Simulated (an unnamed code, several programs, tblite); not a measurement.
Energy against volume for BeBr₂ in the fluorite structure, at fixed shape and fractional coordinates, computed by several methods (PBE and r2SCAN, where shown, with plane waves in the unnamed code); the cell shown is that of r2SCAN. Space group Fm-3m (No. 225), cubic; conventional cell a = 6.477 Å, 22.64 Å³ an atom. Around Be lie 8 Br at 2.80 Å; around Br lie 4 Be at 2.80 Å. Note: simulated data, non-magnetic, for a generated structure that need not be the stable one. Energies count from each curve's lowest point; fits are third-order Birch-Murnaghan.

```cif
data_structure
_symmetry_space_group_name_H-M 'Fm-3m'
_symmetry_Int_Tables_number 225
_cell_length_a 6.4766
_cell_length_b 6.4766
_cell_length_c 6.4766
_cell_angle_alpha 90.000
_cell_angle_beta 90.000
_cell_angle_gamma 90.000
_cell_volume 271.67
loop_
_atom_site_label
_atom_site_type_symbol
_atom_site_symmetry_multiplicity
_atom_site_Wyckoff_symbol
_atom_site_fract_x
_atom_site_fract_y
_atom_site_fract_z
_atom_site_occupancy
Be1 Be 4 a 0.00000 0.00000 0.00000 1
Br1 Br 8 c 0.25000 0.75000 0.75000 1
```

GFN1-xTB (tblite), on the shape of the cell shown, as a cluster of 96 atoms at the zone centre:
```
V (Å³/atom)  E (meV/atom)
     19.922        122.01
     21.280         36.93
     22.639          1.22
     23.997          0.00
     25.355         22.80
```
This method gives a far smaller gap than DFT, or none.
V₀ = 23.36 Å³ an atom and B₀ = 57 GPa.

light PBE (260 eV and a coarse mesh), on the shape of the cell shown:
```csv
V (Å³/atom),E (meV/atom)
20.828,26.38
21.733,7.28
22.639,0.00
23.544,2.84
24.450,16.12
25.355,37.81
```
The fit gives a pressure derivative B′ of 1.2, outside the usual 2 to 7: a trait of the method or a rough curve, so no modulus is quoted.

r2SCAN, on the shape of its own relaxed cell:
```csv
V (Å³/atom),E (meV/atom)
21.280,14.47
21.960,3.42
22.639,0.00
23.318,3.08
23.997,11.66
```
V₀ = 22.64 Å³ an atom and B₀ = 51 GPa.

GFN2-xTB (tblite), on the shape of the cell shown, as a cluster of 96 atoms at the zone centre:
```csv
V (Å³/atom),E (meV/atom)
19.922,179.02
21.280,74.17
22.639,18.97
23.997,0.00
25.355,7.20
```
V₀ = 24.24 Å³ an atom and B₀ = 52 GPa.

**Question.** PBE, on the shape of its own relaxed cell, gives
```
V (Å³/atom)  E (meV/atom)
     21.358         13.72
     22.040          3.24
     22.721          0.00
     23.403          2.87
     24.085         10.94
```
What equilibrium volume and bulk modulus follow?

**Answer.** V₀ = 22.72 Å³ an atom and B₀ = 48 GPa.

Spin-orbit coupling is left out.

Wall-clock times, where recorded: PBE single point in the unnamed code (11 runs, 3 atoms), 0.43 to 1 s each on 2 threads; r2SCAN single point in the unnamed code (5 runs, 3 atoms), 2.9 to 3 s each on 2 threads. They ran on Arm Neoverse N1. Each time covers all that its run computed. The hosts were shared, so the times are rough. The unnamed code was a development build.
